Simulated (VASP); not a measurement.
## SnGe (zincblende): one PBE single-point calculation in two programs

```
Sn Ge
1.0
     0.00000    3.06559    3.06559
     3.06559    0.00000    3.06559
     3.06559    3.06559    0.00000
Sn Ge
1 1
Direct
  0.00000 0.00000 0.00000
  0.25000 0.25000 0.25000
```

Datasets and cutoffs are each program's own. VASP's cell holds 28 valence electrons and the unnamed code's 28. The unnamed code's stress includes a Pulay correction; VASP's doesn't. The unnamed code solved a whole band path, VASP its corner points and band edges.

Cutoffs: 520 eV in VASP, 420 eV in the unnamed code. k meshes: 8×8×8 and 8×8×8.

```csv
,VASP,unnamed code
gap between bands v and c,-0.05 eV (bands overlap: a metal),-0.05 eV (bands overlap: a metal)
least direct gap,0.00 eV,0.00 eV
pressure,2.0 GPa,2.1 GPa
```

Band v is the last that the valence electrons fill when counted band by band, and c is the next. Levels in eV from the top of v, the unnamed code:

```csv
point,v−1,v,c,c+1
Γ,0.00,0.00,0.00,2.37
X,-2.68,-2.68,0.59,1.00
W,-3.37,-3.32,3.66,3.70
K,-3.71,-2.30,1.11,3.59
L,-1.24,-1.24,-0.05,3.46
```

VASP:

```csv
point,v−1,v,c,c+1
Γ,0.00,0.00,0.00,2.37
X,-2.68,-2.68,0.59,1.00
W,-3.37,-3.32,3.66,3.70
K,-3.71,-2.30,1.11,3.59
L,-1.24,-1.24,-0.05,3.47
```

Timing: the PBE single point behind this (2 atoms in its input) took 13 s of wall time on one MPI rank of Intel Xeon 6975P-C. The command was `mpirun -np 1 vasp_std`. The host was shared, so the time is rough.
